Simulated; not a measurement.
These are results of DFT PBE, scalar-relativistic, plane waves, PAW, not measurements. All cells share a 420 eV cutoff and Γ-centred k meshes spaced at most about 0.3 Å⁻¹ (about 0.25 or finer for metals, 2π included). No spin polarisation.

Each guess is relaxed in cell and atoms at zero pressure, on a coarse mesh first where it starts far from rest and then on a converged one. The steps can't lower the symmetry of the start, but it can rise. Energies are static (0 K, no zero-point motion).

Two unrelaxed guesses for Li₃SeF:

Guess 1.

```cif
data_structure
_symmetry_space_group_name_H-M 'P6_3/mmc'
_symmetry_Int_Tables_number 194
_cell_length_a 5.6034
_cell_length_b 5.6034
_cell_length_c 4.7069
_cell_angle_alpha 90.000
_cell_angle_beta 90.000
_cell_angle_gamma 120.000
_cell_volume 127.99
loop_
_atom_site_label
_atom_site_type_symbol
_atom_site_symmetry_multiplicity
_atom_site_Wyckoff_symbol
_atom_site_fract_x
_atom_site_fract_y
_atom_site_fract_z
_atom_site_occupancy
Li1 Li 6 h 0.83333 0.66666 0.75000 1
Se1 Se 2 d 0.33333 0.66667 0.75000 1
F1 F 2 a 0.00000 0.00000 0.00000 1
```

Guess 2.

```cif
data_structure
_symmetry_space_group_name_H-M 'P6/mmm'
_symmetry_Int_Tables_number 191
_cell_length_a 4.6653
_cell_length_b 4.6653
_cell_length_c 3.7824
_cell_angle_alpha 90.000
_cell_angle_beta 90.000
_cell_angle_gamma 120.000
_cell_volume 71.29
loop_
_atom_site_label
_atom_site_type_symbol
_atom_site_symmetry_multiplicity
_atom_site_Wyckoff_symbol
_atom_site_fract_x
_atom_site_fract_y
_atom_site_fract_z
_atom_site_occupancy
Li1 Li 3 f 0.50000 0.00000 0.00000 1
Se1 Se 1 b 0.00000 0.00000 0.50000 1
F1 F 1 a 0.00000 0.00000 0.00000 1
```

Question: Where do they end, and which end is lower?

Answer: Guess 1 ends lower, by 1.49 eV/atom. Guess 1: P6_3/mmc at 12.8 Å³/atom → P6_3/mmc at 13.3 Å³/atom; Guess 2: P6/mmm at 14.3 Å³/atom → P6/mmm at 21.2 Å³/atom. Counting F or Se atoms around Li (for each partner element, those within 1.25 times its shortest distance or 1.15 times the sum of covalent radii, where it is the nearest in units of that sum or under 1.3; the shortest distance is added where it is long for a bond), the end of guess 1 has Li 6 and the end of guess 2 has Li 2 from 2.5 Å. End of guess 1. Conventional cell: a = 5.614 Å, c = 4.856 Å. Li is surrounded by 2 F at 1.97 Å, 2 Li at 2.70 Å, 4 Se at 2.81–2.95 Å and 6 Li at 2.88–2.92 Å; around Se lie 12 Li at 2.81–2.95 Å; F is surrounded by 6 Li at 1.97 Å and 2 F at 2.43 Å. End of guess 2. Conventional cell: a = 5.096 Å, c = 4.704 Å. Li has 4 Li at 2.55 Å and 2 F at 2.55 Å; Se has 2 F at 2.35 Å; F has 2 Se at 2.35 Å and 6 Li at 2.55 Å.

Ends held by symmetry can be saddle points. Neither end is the lowest form computed: that has the antiperovskite type, space group Pm-3m (No. 221) and lies 45 meV/atom below the better end. Some types were kept out of the candidates beforehand, so the set may lack a known form.
